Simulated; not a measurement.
A trial cell of SnGe3, before relaxation:

```
Sn Ge
1.0
    -2.27017    2.63331    3.61782
     2.27017   -2.63331    3.61782
     2.27017    2.63331   -3.61782
Sn Ge
1 3
Direct
  0.50000 0.50000 0.00000
  0.24521 0.24521 0.00000
  0.75479 0.75479 0.00000
  0.00000 0.00000 0.00000
```

Method: DFT PBE, scalar-relativistic, plane waves, PAW. Cutoff 420 eV, Gaussian smearing, Γ-centred meshes. Cell and atoms relax first on a coarse mesh and then on a finer one. In between, the cell is made exact in the group found at 0.06 Å. In metals the finer mesh still leaves noise of several meV/atom or more. The steps can't lower the symmetry of their start. No spin polarisation.

A guess keeps its type if space group and coordination stay and the shape of the cell changes little (axis ratios within about 15 %, angles within 6°); the volume may change.

Task: Does this structure survive the relaxation?

Result: It doesn't keep its type. The symmetry goes from Immm (No. 71) to I4/mmm (No. 139). The volume per atom grows by 3.0 %, from 21.6 to 22.3 Å³. The shortest distance goes from 1.77 Å (Ge–Ge) to 2.70 Å (Ge–Ge). Counting neighbours within 15 % of an atom's shortest distance, the start has Ge 2, Sn 2 and the end Ge 6, Sn 6. In detail, at the end Sn has 6 Ge at 2.82–2.92 Å; Ge on a site of symmetry 4mm is surrounded by 5 Ge at 2.70–2.82 Å and 1 Sn at 2.92 Å; around Ge on a site of symmetry 4/mmm lie 2 Ge at 2.70 Å and 4 Sn at 2.82 Å.

Space group I4/mmm (No. 139). a = 3.982 Å, b = 3.982 Å, c = 11.241 Å, α = 90.00°, β = 90.00°, γ = 90.00°
```csv
atom,site,symmetry,x,y,z
Sn,2b,4/mmm,0.5000,0.5000,0.0000
Ge,4e,4mm,0.0000,0.0000,0.2400
Ge,2a,4/mmm,0.0000,0.0000,0.0000
```

Formation energies are uncorrected and refer to the elements' standard structures at the same level. The references include grey tin.

Task: At what energy does it end?

Result: +0.23 eV/atom. The separate elements lie lower, so it is unstable against them.

The last run used a 16×16×16 mesh for its 4-atom cell and Gaussian smearing of 0.10 eV. Symmetry constrained the relaxation, so the result can be a saddle point.

Wall times with 4 atoms in the input, where recorded: PBE single point, 15 s; PBE cell relaxation (2 runs), 6.1 to 9.9 min each. They ran on one thread of Intel Xeon at 2.5 GHz (Skylake/Cascade Lake). Launch command: `dft run input.yaml --threads 1 --pin off --max-ram 2560MiB --backend cpu --events-out ev --progress --plain --runs-dir out`. Each time covers all that its run computed. The hosts were shared, and the program was a development build.
